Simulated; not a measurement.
Zr3B: from a trial structure to a relaxed crystal

The calculation used DFT PBE, scalar-relativistic, plane waves, PAW. Cutoff 420 eV, Γ-centred k mesh, Gaussian smearing, no spin polarisation in the final step.

Zr3B was placed on the AlF3 structure type (R-3c, No. 167), with B in place of Al, Zr in place of F, at a guessed volume.

```
CELL_PARAMETERS angstrom
2.74603 1.58542 4.62124
-2.74603 1.58542 4.62124
0.00000 -3.17084 4.62124
ATOMIC_POSITIONS crystal
Zr 0.17750 0.32250 0.75000
Zr 0.75000 0.17750 0.32250
Zr 0.32250 0.75000 0.17750
Zr 0.82250 0.67750 0.25000
Zr 0.25000 0.82250 0.67750
Zr 0.67750 0.25000 0.82250
B 0.50000 0.50000 0.50000
B 0.00000 0.00000 0.00000
```

Cell and atoms relax at zero pressure; the relaxation can't lower the symmetry of the start. After a coarse first stage the cell is made exact in the group found at 0.06 Å.

Formation energies are uncorrected and refer to the elements' standard structures at the same level.

**Question.** Describe the relaxed structure.

**Answer.** It keeps R-3c (No. 167). The result has the AlF3 structure. Conventional cell: a = 5.823 Å, c = 16.377 Å. Around Zr lie 2 B at 2.38 Å; B is coordinated by 6 Zr at 2.38 Å.

```cif
data_structure
_symmetry_space_group_name_H-M 'R-3c:H'
_symmetry_Int_Tables_number 167
_cell_length_a 5.8233
_cell_length_b 5.8233
_cell_length_c 16.3773
_cell_angle_alpha 90.000
_cell_angle_beta 90.000
_cell_angle_gamma 120.000
_cell_volume 480.97
loop_
_atom_site_label
_atom_site_type_symbol
_atom_site_symmetry_multiplicity
_atom_site_Wyckoff_symbol
_atom_site_fract_x
_atom_site_fract_y
_atom_site_fract_z
_atom_site_occupancy
Zr1 Zr 18 e 0.33231 0.00000 0.25000 1
B1 B 6 b 0.66667 0.33333 0.33333 1
```

**Question.** What are its volume, energy, density and gap?

**Answer.** The volume per atom is 20.04 Å³, the density is 5.89 g/cm³ and the energy over the elements is -0.17 eV/atom. The gap on the 9×9×9 mesh is 0 eV (a metal).

The final run used a 9×9×9 mesh on its 8-atom cell and 0.10 eV smearing. For metals, differences of a few meV/atom aren't resolved. Symmetry constrained the relaxation, so the result can be a saddle point.

Cost: 5 timed runs behind this (inputs of 2 to 12 atoms) took 0.82 s to 5.2 min of wall time each (median 22 s), on 1 to 8 threads (processor not recorded). Among them: PBE single point, 22 s on one thread; PBE cell relaxation (2 runs), 4.2 to 5.2 min each on one thread. Launch command of the longest: `dft run input.yaml --threads 1 --pin off --max-ram 2560MiB --backend cpu --events-out ev --progress --plain --runs-dir out`. Each time covers all that its run computed. The program was a development build.
